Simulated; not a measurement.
A sheet of ZrS$_{2}$ under strain

A free-standing layer, 3 atoms in a cell of 3.649 × 3.649 Å at 120° (1T type), 2.92 Å between its outer nuclei, the layer of the known bulk crystal. The program: PBE+D3(BJ), PAW, 420 eV, 9×9×1 mesh. It is strained by x per cent equally along both axes, atoms relaxed; y is the tensile stress along x per length. The small cell can't ripple, as a free sheet would under compression.

```
x (%) y (N/m)
 -4.0        ?
 -2.0    -2.01
  0.0     0.02
  2.0     1.72
  4.0     3.15
  7.0     4.88
```

Fit y = c1 x + c2 x² to the other rows, give the stiffness, and predict the missing row.

Least squares on the rows shown. y = 0.9278 x − 0.03319 x². The stiffness C11 + C12 is 100 c1 = 93 N/m, and the parabola would peak at x = 14 %, far outside the rows, so that is no strength. At x = -4.0 the fit asked for gives -4.24 N/m. The run gave -4.40 N/m, so the fit is 0.16 N/m too high, 1.7 % of the span of the series, against an rms of 0.02 N/m on the fitted rows. The row lies outside the fitted range. With a term in x³ added, a fit to the same known rows predicts -4.35 N/m, so most of the miss is curvature that the known rows already hold.

Wall times with 3 atoms in the input, where recorded: PBE+D3(BJ) cell relaxation, 32 s on one thread of Intel Xeon Platinum 8488C (Sapphire Rapids); PBE+D3(BJ) relaxation (5 runs), 45 to 55 s each on one thread (processor not recorded). This isn't a like-for-like benchmark. Some hosts were shared, so the times are rough. The program was a development build.
